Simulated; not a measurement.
# LaMg (CsCl type): zero-pressure volume and bulk modulus with r²SCAN + D3(BJ)-ATM

The task here is to estimate one member of a computed series from the others.

Program: an electronic-structure code. Level of theory: DFT r²SCAN + D3(BJ)-ATM, scalar-relativistic, plane waves, PAW. These are calculated values, not measurements.

## Starting point

Symmetry: Pm-3m, No. 221, cubic system. Conventional cell: a = 3.965 Å, b = 3.965 Å, c = 3.965 Å, α = 90.00°, β = 90.00°, γ = 90.00°. La (site symmetry m-3m) is surrounded by 8 Mg at 3.43 Å. Mg (site symmetry m-3m) is surrounded by 8 La at 3.43 Å.

As a file:

```cif
data_structure
_symmetry_space_group_name_H-M 'P 1'
_symmetry_Int_Tables_number 1
_cell_length_a 3.9650
_cell_length_b 3.9650
_cell_length_c 3.9650
_cell_angle_alpha 90.000
_cell_angle_beta 90.000
_cell_angle_gamma 90.000
_cell_volume 62.33
loop_
_atom_site_label
_atom_site_type_symbol
_atom_site_fract_x
_atom_site_fract_y
_atom_site_fract_z
_atom_site_occupancy
La1 La 0.00000 0.00000 0.00000 1
Mg1 Mg 0.50000 0.50000 0.50000 1
```

An earlier run at PBE left this cell at 31.167 Å³/atom and 0.06 GPa (8×8×8 mesh), a metal on this mesh.

The first run:

input.yaml

```yaml
crystal:
  lattice:
    - [3.9649987888, 0.0, 0.0]
    - [0.0, 3.9649987888, 0.0]
    - [0.0, 0.0, 3.9649987888]
  atoms:
    - { symbol: La, position: [0.0, 0.0, 0.0] }
    - { symbol: Mg, position: [0.5, 0.5, 0.5] }
basis:
  ecutwfc: 500
  ecutrho_ratio: 4
kpoints:
  mp_grid: { grid: [8, 8, 8] }
hamiltonian:
  xc: r2scan
  dispersion: d3bjatm
scf:
  occupations: { method: gaussian, width: 0.05 }
output:
  forces: true
  stress: true
  eigenvalues: true
```

The run is started by

```
$ dft run input.yaml --threads 4 --pin off --max-ram 6144MiB --backend cpu --events-out ev --progress --plain --runs-dir out
```

Steps of the session up to this table: At the given cell; Stepping to 31.043 Å³/atom; Stepping to 30.915 Å³/atom; Volume × 0.98 of the new zero; Volume × 1.02 of the new zero; Volume × 0.96 of the new zero; Volume × 1.04 of the new zero.

One table of the session follows, with a row left open; its other results are not shown here.

It belongs to the step «Energy and pressure against volume». 

| volume (Å³/atom) | energy (meV/atom) | pressure (GPa) |
| --- | --- | --- |
| 29.678 | 5.32 | 1.52 |
| 30.296 | 1.19 | 0.72 |
| 30.915 | 0.00 | 0.00 |
| 31.533 | ? | ? |
| 32.151 | 5.31 | -1.25 |

Q: Estimate the row for volume (Å³/atom) = 31.533 from the others.

Worked estimate for «energy (meV/atom)». A straight line through the neighbours (30.915, 0.00) and (32.151, 5.31) gives 0.00 + (5.31 − 0.00) × (31.533 − 30.915) / (32.151 − 30.915) = 2.65; a parabola fitted to 3 rows on both sides gives 1.37.

As computed: energy (meV/atom): 1.46; pressure (GPa): -0.66. In «energy (meV/atom)» the line misses by +1.19 and the parabola by -0.09.

Time and hardware: 8 of the runs behind this (inputs of 2 atoms) took 0.74 to 2.1 s of wall time each (median 1.9 s), on 4 threads of Arm Neoverse V1. Of these: PBE single point, 0.74 s. The hosts were shared, and the program was a development build.
